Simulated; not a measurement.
This log comes from an electronic-structure code, run on SnSe (GeS-type puckered monolayer). The cell was relaxed with r2SCAN and then strained (uniaxial -2.0 % along x, other directions held), with the atoms relaxed again with r2SCAN; k points keep the names of the unstrained zone.

The cell:
```cif
data_structure
_symmetry_space_group_name_H-M 'P 1'
_symmetry_Int_Tables_number 1
_cell_length_a 4.5136
_cell_length_b 4.1612
_cell_length_c 28.9677
_cell_angle_alpha 90.000
_cell_angle_beta 90.000
_cell_angle_gamma 90.000
_cell_volume 544.06
loop_
_atom_site_label
_atom_site_type_symbol
_atom_site_fract_x
_atom_site_fract_y
_atom_site_fract_z
_atom_site_occupancy
Sn1 Sn 0.09328 0.00000 0.37851 1
Se1 Se 0.50672 0.50000 0.36960 1
Sn2 Sn 0.59328 0.50000 0.27740 1
Se2 Se 0.00672 0.00000 0.28630 1
```
The sheet repeats along a and b alone.

Abridged output:
```
scf.n_extra_bands = 5 over 30 filled bands (N_el = 60.0): the run solves 35 bands
Functional definition: PBE
Crystal: 4 atoms, lattice volume = 544.064 Å³
Basis set: ecut = 420 eV, 10647 PW (Γ)
Symmetry: 4 space group operations
Space group: Pmn21 (ITA 31)
k-points: 16 of 36 (time reversal used)
preconditioner: auto → Resta (q_TF=auto, 1.889 Å⁻¹)  ε∞=1.8  [insulator: Δε(μ)=1.509 eV  σ=0.020 eV  ℏωp=7.1 eV]
Free energy (F): -22988.120909 eV
Fermi energy:    -3.823625 eV
--- Per-component energies (eV) ---
  E_band       = -1734.649738
  E_kinetic    = 607.640229
  E_local      = -104211.137594
  E_nonlocal   = -1257.174108
  E_hartree    = 51888.848076
  E_xc         = -974.407933
  E_vxc        = -388.670628
  E_paw        = -12089.324860
  E_vpaw       = -263.014656
  E_ewald      = 43047.436463
--- Forces (eV/Å), atoms counted from 1 ---
  atom   1  Sn    -0.14286      0.00000      0.14924
  atom   2  Se      0.14285      0.00000      0.22138
  atom   3  Sn    -0.14286      0.00000    -0.14924
  atom   4  Se      0.14285      0.00000    -0.22138
--- 2D stress c σ (N/m, compression-positive) ---
        0.846574       0.000000       0.000000
        0.000000       1.109899       0.000000
        0.000000       0.000000       0.000000
  P = ½ c Tr σ = 0.9782 N/m
--- Band table (eV; the first three rows and the last of 16) ---
  k-point 0: bands = […, -8.1139, -7.5734, -7.3145, -6.1410, -6.0570, -4.6336, -3.0498, -1.4087 (-1.4087°), -0.9148 (-0.9149°), -0.6378, …]
  k-point 1: bands = […, -7.9504, -7.4722, -7.1619, -6.1437, -5.6590, -4.7969, -2.8559, -1.6419 (-1.6418°), -1.0945 (-1.0945°), -0.8929, …]
  k-point 2: bands = […, -7.4720, -7.1391, -6.6695, -6.0684, -5.2397, -5.0365, -3.0652, -2.2615, -2.0000, -1.6993, …]
  k-point 15: bands = […, -8.7374, -8.7374, -7.6932, -7.6932, -5.9537, -5.9537, -1.2362, -1.2362, 0.0824, 0.0824, …]
```

Levels at the listed points, from bands.tsv (eV from the Fermi energy, bands near the gap, counted from 0):
```tsv
# k_distance	band_25	band_26	band_27	band_28	band_29	band_30	band_31	band_32	band_33
# fermi_ev = -3.823625
# [0, 0, 0] at k_distance = 0.000000
# [0.5, 0, 0] at k_distance = 0.696029
# [0.5, 0.5, 0] at k_distance = 1.451010
# [0, 0.5, 0] at k_distance = 2.147039
# [0.4, 0, 0] at k_distance = 3.085148
# [0.393229, 0, 0] at k_distance = 3.094573
# [0, 0.408854, 0] at k_distance = 3.919661
# levels_relative_to = fermi_ev
0.000	-3.750	-3.491	-2.317	-2.233	-0.810	0.774	2.415	2.909	3.186
0.696	-2.942	-2.375	-2.375	-0.990	-0.990	1.064	1.064	2.132	2.132
1.451	-4.914	-3.870	-3.870	-2.130	-2.130	2.587	2.587	3.906	3.906
2.147	-3.113	-2.474	-2.474	-1.350	-1.350	0.819	0.819	1.736	1.736
3.085	-2.681	-2.651	-2.167	-1.438	-0.613	0.672	1.683	1.990	2.014
3.095	-2.703	-2.643	-2.158	-1.456	-0.610	0.672	1.713	1.969	2.019
3.920	-3.134	-2.637	-2.308	-1.525	-1.119	0.516	1.470	1.631	1.939
```
In order the rows are Γ, X, S, Y, Γ–X (0.80), Γ–X (0.79), Γ–Y (0.82).

Task: Which of these blocks stood in the input: relax, gw, phonons, dielectric, magnetization (spin_orbit)?

Result: None of them. A single point prints forces and stress when the output block asks for them.

Task: Which k mesh was typed?

Result: 6×6×1, Γ-centred.

Task: How were the bands filled?

Result: With smearing of width σ = 0.02 eV (Fermi-Dirac in this run).

Run as `dft run input.yaml --threads 2 --pin off --max-ram 29491MiB --backend cpu --events-out ev --progress --plain --runs-dir out`. It took 16 s on 2 threads of AMD EPYC 7R13 Processor (Zen 3), on a shared host; peak host memory 0.77 GiB.

Note: simulated data, non-magnetic, for a generated structure that need not be the stable one.

Spin-orbit coupling is left out, which matters wherever the heavy atoms make up the band edges.
